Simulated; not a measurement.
Energy ranking of Mo₂Ru₃ structures

Level of theory: DFT PBE, scalar-relativistic, plane waves, PAW. Settings: cutoff 420 eV, Γ-centred meshes spaced at most about 0.3 Å⁻¹, and about 0.25 Å⁻¹ or finer for metals (2π included), Gaussian smearing. No spin polarisation.

The zero of energy is the elements' standard structures at the same level; no fitted shifts are applied.

All energies are static (0 K, no zero-point motion). Only the structures computed here compete, so a lower one can exist.

Invented guesses were relaxed alike, and ends that match in structure were merged. ΔE counts from the first row. Coordination counts all near atoms (those within 1.25 times the shortest distance at each site; a plus sign parts nearer from farther groups; a slash parts the counts of unlike sites). The ends were matched against large subsets of the Crystallography Open Database and the Materials Project, so a missing match doesn't prove that a structure is unreported.

```json
{"#": "1", "reached from": "Mo and Ru ordered on hcp sites", "type and space group": "P-6m2 (No. 187)", "atoms": "10", "Å³/atom": "14.6", "coordination": "Mo 12, Ru 12", "ΔE (meV/atom)": "0", "gap on mesh (eV)": "0.00", "in databases": "no match", "checks": "no imaginary mode at Γ (other wave vectors untested)"}
{"#": "2", "reached from": "Mo and Ru ordered on hcp sites", "type and space group": "P-6m2 (No. 187)", "atoms": "10", "Å³/atom": "14.6", "coordination": "Mo 12, Ru 12", "ΔE (meV/atom)": "51", "gap on mesh (eV)": "0.00", "in databases": "no match", "checks": "-"}
{"#": "3", "reached from": "Mo and Ru ordered on bcc sites", "type and space group": "R-3m (No. 166)", "atoms": "5", "Å³/atom": "14.9", "coordination": "Mo 8+6, Ru 14/8+6", "ΔE (meV/atom)": "245", "gap on mesh (eV)": "0.00", "in databases": "no match", "checks": "-"}
```

The lowest: Space group P-6m2 (No. 187), hexagonal, a = 2.761 Å, c = 22.074 Å. Around Mo on its first site lie 6 Ru at 2.73–2.75 Å and 6 Mo at 2.76 Å; around Mo on its second site lie 6 Ru at 2.73–2.74 Å and 6 Mo at 2.76 Å; Ru on a site of symmetry -6m2 is surrounded by 12 Ru at 2.67–2.76 Å; around Ru on a site of symmetry 3m lie 9 Ru at 2.67–2.76 Å and 3 Mo at 2.73 Å; around Ru on a second site of symmetry 3m lie 6 Mo at 2.73–2.75 Å and 6 Ru at 2.76 Å; 1 more site not described. Its energy over the elements is +0.06 eV/atom. The separate elements lie lower, so it is unstable against them. An observed structure of this formula, if there is one, may be missing.

```
Mo Ru
1.0
     2.76056    0.00000    0.00000
    -1.38028    2.39071    0.00000
     0.00000    0.00000   22.07388
Mo Ru
4 6
Direct
  0.00000 0.00000 0.19714
  0.00000 0.00000 0.39907
  0.00000 0.00000 0.60093
  0.00000 0.00000 0.80287
  0.00000 0.00000 0.00000
  0.33333 0.66667 0.09690
  0.33333 0.66667 0.29842
  0.33333 0.66667 0.50000
  0.33333 0.66667 0.70158
  0.33333 0.66667 0.90310
```

The second: Space group P-6m2 (No. 187), hexagonal, a = 2.751 Å, c = 22.343 Å. Mo on its first site is surrounded by 3 Ru at 2.74 Å, 6 Mo at 2.75 Å and 3 Mo at 2.94 Å; Mo on its second site is surrounded by 3 Ru at 2.70 Å, 6 Mo at 2.75 Å and 3 Mo at 2.94 Å; Ru on a site of symmetry 3m has 9 Ru at 2.69–2.75 Å and 3 Mo at 2.70 Å; around Ru on a site of symmetry -6m2 lie 12 Ru at 2.65–2.75 Å; 2 more sites not described. Counting all near atoms, the first and the second both have Mo 12, Ru 12. Shaken at random and relaxed again, row 1 came back. Cells without such a test can be saddle points. Some candidate types were left out of the draw beforehand, so a known form may be missing.
